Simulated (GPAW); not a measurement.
The system is AgAu.

```xyz
2
Lattice="3.0574 0.0000 0.0000 0.0000 3.0574 0.0000 0.0000 0.0000 4.2953" Properties=species:S:1:pos:R:3 pbc="T T T"
Ag    0.0000    0.0000    0.0000
Au    1.5287    1.5287    2.1476
```

The cell was built by a generator and needn't be a form met in nature.

Base run:

- Program: GPAW 26.7.0
- Functional: LDA
- Potentials or basis: the program's PAW data sets (release 1.2.1) made for this functional, other valence
- Cutoff: 600 eV
- Basis: pw
- k mesh: 9 × 9 × 6
- Occupations: fermi-dirac, width 0.05 eV
- Spin: no spin polarisation

Its results: band gap on the k mesh none (metal or under the smearing width); pressure -17.9 GPa.

Question: The run is repeated on the same cell with these changes: potentials or basis from the program's PAW data sets (release 1.2.1) made for this functional, other valence to the program's PAW data sets (release 1.2.1) made for this functional; valence electrons from 22 to 28. What comes out?

Answer: Band gap on the k mesh none (metal or under the smearing width); pressure -18.4 GPa.

Caveats: with these Cu and Au data sets, volumes or pressures lay over 1.5 % or 2 GPa off other programs in two to four cells of ten.

Not every run made on this cell is shown here.

Cost: of two timed runs behind this (LDA single point; inputs of 2 atoms), the shorter took 24 s of wall time and the longer 29 s, on one thread of Intel Xeon Platinum 8488C (Sapphire Rapids). The hosts were shared with other jobs, which can slow a run.
